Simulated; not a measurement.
**What DFT gives for Rb2PtCl6**

```yaml
crystal:
  lattice:
    - [0.00000, 4.91467, 4.91467]
    - [4.91467, 0.00000, 4.91467]
    - [4.91467, 4.91467, 0.00000]
  atoms:
    - { symbol: Rb, position: [0.25000, 0.25000, 0.25000] }
    - { symbol: Rb, position: [0.75000, 0.75000, 0.75000] }
    - { symbol: Pt, position: [0.00000, 0.00000, 0.00000] }
    - { symbol: Cl, position: [0.76027, 0.23973, 0.23973] }
    - { symbol: Cl, position: [0.23973, 0.76027, 0.23973] }
    - { symbol: Cl, position: [0.23973, 0.76027, 0.76027] }
    - { symbol: Cl, position: [0.76027, 0.23973, 0.76027] }
    - { symbol: Cl, position: [0.23973, 0.23973, 0.76027] }
    - { symbol: Cl, position: [0.76027, 0.76027, 0.23973] }
```

Single point with PBEsol, no spin polarisation. Cutoff 420 eV, PAW datasets, 5×5×5 Γ-centred k mesh, fermi-dirac filling (width 0.0151 eV).

- Forces: The largest is on Cl7 (and as large on other atoms): 0.51 eV/Å, components (0.00, 0.51, 0.00). It makes 0° with the line to a nearest neighbour, Pt3 at 2.36 Å, pointing towards it.
- Electronic structure: The gap is 1.54 eV, direct at the points sampled.
- Formation energy: -1.31 eV an atom against the elements' usual phases (free molecules for gases, crystals otherwise, with no correction for O₂ or N₂), so it is bound against them; other compounds may still compete. Relaxing would lower it.
- Stress: The pressure is -1.2 GPa (compression positive), so with the atoms held at these fractions the cell would first shrink.

Origin: a known structure type with other elements, at an estimated volume, so it need not be a known compound. Caveats: no spin-orbit coupling, which can shift this gap by tenths of an eV.

The run behind this (9 atoms in its input) took 65 s (wall time) on one thread (processor not recorded). The program was a development build.
